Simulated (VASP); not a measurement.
# PbS (rocksalt): one r²SCAN single-point calculation in two programs

```cif
data_structure
_symmetry_space_group_name_H-M 'P 1'
_symmetry_Int_Tables_number 1
_cell_length_a 4.2246
_cell_length_b 4.2246
_cell_length_c 4.2246
_cell_angle_alpha 60.000
_cell_angle_beta 60.000
_cell_angle_gamma 60.000
_cell_volume 53.31
loop_
_atom_site_label
_atom_site_type_symbol
_atom_site_fract_x
_atom_site_fract_y
_atom_site_fract_z
_atom_site_occupancy
Pb1 Pb 0.00000 0.00000 0.00000 1
S1 S 0.50000 0.50000 0.50000 1
```

Each program uses its own PAW datasets. VASP's cell holds 20 valence electrons and the unnamed code's 20. The unnamed code's stress includes a Pulay correction; VASP's doesn't.

Cutoffs: 520 eV in VASP, 500 eV in the unnamed code. k meshes: 8×8×8 and 8×8×8.

```
                              VASP  unnamed
gap between bands v and c  0.70 eV  0.69 eV
         least direct gap  0.70 eV  0.69 eV
                 pressure  0.0 GPa  0.0 GPa
```

Band v is the last that the valence electrons fill when counted band by band, and c is the next. Levels in eV from the top of v, the unnamed code:

```json
{"point": "Γ", "v−1": "-2.21", "v": "-2.21", "c": "5.51", "c+1": "5.51"}
{"point": "X", "v−1": "-3.46", "v": "-3.46", "c": "4.24", "c+1": "5.94"}
{"point": "K", "v−1": "-2.96", "v": "-2.47", "c": "3.63", "c+1": "4.41"}
{"point": "L", "v−1": "-1.83", "v": "0.00", "c": "0.69", "c+1": "2.24"}
{"point": "W", "v−1": "-4.42", "v": "-1.05", "c": "2.49", "c+1": "5.01"}
```

VASP:

```json
{"point": "Γ", "v−1": "-2.20", "v": "-2.20", "c": "5.51", "c+1": "5.51"}
{"point": "X", "v−1": "-3.45", "v": "-3.45", "c": "4.26", "c+1": "5.95"}
{"point": "K", "v−1": "-2.95", "v": "-2.46", "c": "3.65", "c+1": "4.43"}
{"point": "L", "v−1": "-1.81", "v": "0.00", "c": "0.70", "c+1": "2.25"}
{"point": "W", "v−1": "-4.41", "v": "-1.05", "c": "2.50", "c+1": "5.03"}
```

The r2SCAN single point behind this (2 atoms in its input) took 87 s on one MPI rank of Intel Xeon Platinum 8488C. Launch command: `mpirun -np 1 vasp_std`. The host was shared, so the time is rough.
